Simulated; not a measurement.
# RuPt3: energy over elements and pressure against volume per atom

Density functional energy, stress (positive in compression), forces and moments (in spheres) of a cell at fixed atoms, energy at zero smearing over the elements' standard states in the same functional; plane waves with PAW datasets, Gamma-centred k mesh. The results are calculated, by an electronic-structure code.

Cell of the first row (space group Pm-3m, No. 221):
```
cell vectors (Å)
   3.7646     0.0000     0.0000
   0.0000     3.7646     0.0000
   0.0000     0.0000     3.7646
atoms (fractions of the cell vectors)
Ru  0.50000  0.50000  0.50000
Pt  0.00000  0.00000  0.50000
Pt  0.00000  0.50000  0.00000
Pt  0.50000  0.00000  0.00000
```

Settings of every row: functional PBE; dispersion none; spin none; wave cutoff 420 eV; k mesh 12x12x12; occupations gaussian; smearing width 0.1 eV.

Limits: no spin-orbit coupling, which can matter with elements this heavy; the cell comes from a prototype or a list of computed structures and needn't be the stable phase.

| row | volume per atom (Å³) | energy over elements (eV/atom) | pressure (GPa) |
| --- | --- | --- | --- |
| 1 | 13.339 | 0.2992 | 47 |
| 2 | 13.793 | 0.1882 | 31.77 |
| 3 | 14.248 | ? | ? |
| 4 | 14.703 | 0.0777 | 8.68 |
| 5 | 15.612 | 0.0766 | -7.17 |
| 6 | 16.067 | 0.1058 | -13.08 |
| 7 | 16.673 | 0.168 | -19.37 |

Question: what energy over elements and pressure should row 3 give?

Worked fit of energy over elements. Take u = (V_r/V)^(2/3) − 1 with V_r = 15.157 Å³ an atom, which is twice the finite (Eulerian) strain; such expansions in the strain, on which the Birch-Murnaghan equation of state is built, carry the rest volume and the bulk modulus. The shown rows have u = 0.08891, 0.06489, 0.02048, -0.01953, -0.03812, -0.06157. Least squares give energy over elements = 0.06595 − 0.0069 × u + 27.943 × u² + 18.45 × u³ eV/atom; a parabola predicts inner rows, each left out in turn, worse (root mean square 0.0025 against 1.7e-05 eV/atom). All shown rows lie on it to the printed digit. Its lowest point lies at u = 0.0001, or V = 15.15 Å³ an atom, and the curvature there gives the bulk modulus at fixed shape and fractions, B = (4/9)(1 + u)² E″(u)/V = 263 GPa. The withheld row has u = 0.04209, so the fit gives 0.06595 − 0.0069 × (0.04209) + 27.943 × (0.04209)² + 18.45 × (0.04209)³ = 0.1165 eV/atom.

The calculation gave 0.1166 eV/atom. The fit lies 0.0001 eV/atom (0.045 % of the column's range) below it, one unit of the last digit.

Worked fit of pressure. Take u = (V_r/V)^(2/3) − 1 with V_r = 15.157 Å³ an atom, which is twice the finite (Eulerian) strain; such expansions in the strain, on which the Birch-Murnaghan equation of state is built, carry the rest volume and the bulk modulus. The shown rows have u = 0.08891, 0.06489, 0.02048, -0.01953, -0.03812, -0.06157. Least squares give pressure = 0.013 + 393.67 × u + 1376.4 × u² + 1565 × u³ GPa; a parabola predicts inner rows, each left out in turn, worse (root mean square 0.21 against 0.024 GPa). The rows lie off it by 0.01, -0.01, 0.01, -0.01, 0.00, 0.00. The pressure vanishes at u = -0.0000, or V = 15.16 Å³ an atom, and there the bulk modulus at fixed shape and fractions is B = −V dP/dV = (2/3)(1 + u) dP/du = 262 GPa. The withheld row has u = 0.04209, so the fit gives 0.013 + 393.67 × (0.04209) + 1376.4 × (0.04209)² + 1565 × (0.04209)³ = 19.14 GPa.

The calculation gave 19.15 GPa. The fit lies 0.01 GPa (0.015 % of the column's range) below it, one unit of the last digit.

Cost: 7 timed runs behind this (PBE single point; inputs of 4 atoms) took 4.3 to 6 s of wall time each (median 4.4 s), on one thread of Intel Xeon 6975P-C (Granite Rapids). Launch command: `dft run input.yaml --threads 1 --pin off --max-ram 2560MiB --backend cpu --events-out ev --progress --plain --runs-dir out`. The hosts were shared, so the times are rough. The program was a development build.
